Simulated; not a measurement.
A relaxed cell of Ti3C2 is given with its symmetry left out. The cell was found from a structure generator's guess, not taken from experiment.

The calculation used DFT PBE, scalar-relativistic, plane waves, PAW. Cutoff 420 eV, Γ-centred mesh, Gaussian smearing, no spin polarisation.

```
CELL_PARAMETERS angstrom
1.53641 0.88704 7.59649
-1.53641 0.88704 7.59649
0.00000 -1.77409 7.59649
ATOMIC_POSITIONS crystal
Ti 0.43670 0.43670 0.43670
Ti 0.56330 0.56330 0.56330
Ti 0.00000 0.00000 0.00000
C 0.72364 0.72364 0.72364
C 0.27636 0.27636 0.27636
```

Energies over the elements count from the elements' standard structures at the same level, with no fitted energy shifts.

(1) Find its symmetry and describe it.

(2) How far does it lie from the elements in energy?

(3) Is it a metal?

## Answers

(1) R-3m (No. 166). Conventional cell: a = 3.073 Å, c = 22.789 Å. Around Ti on a site of symmetry 3m lie 3 C at 2.07 Å and 4 Ti at 2.89–2.95 Å; around Ti on a site of symmetry -3m lie 6 C at 2.20 Å; C has 3 Ti at 2.07 Å and 3 Ti at 2.20 Å.

(2) −0.70 eV/atom. A negative formation energy is needed for stability but isn't enough: competing phases decide.

(3) Yes, bands cross the Fermi level on the 12×12×12 mesh.

The last run used a 12×12×12 mesh for its 5-atom cell and Gaussian smearing of 0.10 eV. The reference form of C is held partly by dispersion forces, which this level lacks. A structure relaxed within its symmetry needn't be a true minimum.

Wall-clock times with 5 atoms in the input, where recorded: PBE single point (2 runs), 3.2 to 14 s each; PBE cell relaxation, 39 s. They ran on one thread of Arm Neoverse V1. Launch command: `dft run input.yaml --threads 1 --pin off --max-ram 3072MiB --backend cpu --events-out ev --progress --plain --runs-dir out`. The times give a sense of scale, and aren't a controlled comparison. The hosts were shared, and the program was a development build.
